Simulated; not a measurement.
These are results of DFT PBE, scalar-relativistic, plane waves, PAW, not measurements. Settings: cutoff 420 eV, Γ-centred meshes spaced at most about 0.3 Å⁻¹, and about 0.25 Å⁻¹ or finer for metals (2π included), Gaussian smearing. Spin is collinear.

These are static total energies at zero pressure.

Task: Order these relaxed structures of VWS3 by energy, lowest first, with the energy over the lowest of them.
A.
(parallel moments up to 1.9 μB)
```cif
data_structure
_symmetry_space_group_name_H-M 'P-6m2'
_symmetry_Int_Tables_number 187
_cell_length_a 3.7837
_cell_length_b 3.7837
_cell_length_c 8.1940
_cell_angle_alpha 90.000
_cell_angle_beta 90.000
_cell_angle_gamma 120.000
_cell_volume 101.59
loop_
_atom_site_label
_atom_site_type_symbol
_atom_site_symmetry_multiplicity
_atom_site_Wyckoff_symbol
_atom_site_fract_x
_atom_site_fract_y
_atom_site_fract_z
_atom_site_occupancy
V1 V 1 a 0.00000 0.00000 0.00000 1
S1 S 2 h 0.33333 0.66667 0.83630 1
S2 S 1 b 0.00000 0.00000 0.50000 1
W1 W 1 f 0.66667 0.33333 0.50000 1
```

B.
(parallel moments up to 3.3 μB)
```cif
data_structure
_symmetry_space_group_name_H-M 'Pm-3m'
_symmetry_Int_Tables_number 221
_cell_length_a 4.6807
_cell_length_b 4.6807
_cell_length_c 4.6807
_cell_angle_alpha 90.000
_cell_angle_beta 90.000
_cell_angle_gamma 90.000
_cell_volume 102.55
loop_
_atom_site_label
_atom_site_type_symbol
_atom_site_symmetry_multiplicity
_atom_site_Wyckoff_symbol
_atom_site_fract_x
_atom_site_fract_y
_atom_site_fract_z
_atom_site_occupancy
V1 V 1 b 0.50000 0.50000 0.50000 1
S1 S 3 d 0.50000 0.00000 0.00000 1
W1 W 1 a 0.00000 0.00000 0.00000 1
```

Result: A (0 meV/atom), B (117 meV/atom). Forms: A P-6m2; B cubic perovskite type, Pm-3m. Counting S atoms around V and W (those within 1.25 times the shortest such distance or 1.15 times the sum of covalent radii, 1.27 where that leaves under three; the shortest distance is added where it exceeds 1.18 times the sum of covalent radii): A has V 6, W 3; B has V 12 from 3.3 Å, W 6. Both come from invented guesses. Even the lowest of the cells shown lies +0.22 eV/atom against the elements.

No dispersion correction is applied, so the spacing and binding between layers, chains or molecules are poorly described (P-6m2), and this can change margins and order among such cells. Spin–orbit coupling, which can matter for W, is left out. No Hubbard U is applied to the 3d shell of V. The magnetic state reached may not be the lowest. Cells relaxed within their symmetry can be saddle points. Some types were kept out of the candidates beforehand, so the set may lack a known form.
